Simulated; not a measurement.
Theory: DFT PBE, scalar-relativistic, plane waves, PAW. Settings: cutoff 420 eV, Γ-centred meshes spaced at most about 0.3 Å⁻¹, and about 0.25 Å⁻¹ or finer for metals (2π included), Gaussian smearing. No spin polarisation.

All energies are static (0 K, no zero-point motion).

Compare these two cells of Ba2C, each relaxed at this level.

1.

```yaml
crystal:
  lattice:
    - [2.08620, 1.20447, 7.50341]
    - [-2.08620, 1.20447, 7.50341]
    - [0.00000, -2.40894, 7.50341]
  atoms:
    - { symbol: Ba, position: [0.73345, 0.73345, 0.73345] }
    - { symbol: Ba, position: [0.26655, 0.26655, 0.26655] }
    - { symbol: C, position: [0.00000, 0.00000, 0.00000] }
```

2.

```yaml
crystal:
  lattice:
    - [4.17419, 0.00000, 0.00000]
    - [-2.08709, 3.61495, 0.00000]
    - [0.00000, 0.00000, 7.55277]
  atoms:
    - { symbol: Ba, position: [0.33333, 0.66667, 0.69847] }
    - { symbol: Ba, position: [0.66667, 0.33333, 0.30152] }
    - { symbol: C, position: [0.00000, 0.00000, 0.50000] }
```

Question: Which would you expect to be lower, and how large is the difference?

Answer: They are level within the accuracy (under 1 meV/atom apart). Cell 1 has the anti-cadmium chloride type, space group R-3m (No. 166), 37.7 Å³/atom and no gap on its mesh; cell 2 has the anti-cadmium iodide type, space group P-3m1 (No. 164), 38.0 Å³/atom and no gap. Counting C atoms around Ba (those within 1.25 times the shortest such distance or 1.15 times the sum of covalent radii), cell 1 and cell 2 both have Ba 3. Even the lower one lies +0.56 eV/atom against the reference forms of the elements (uncorrected), so neither is stable at this level. Both come from invented guesses.

For metals, differences of a few meV/atom aren't resolved. Cells relaxed within their symmetry can be saddle points.
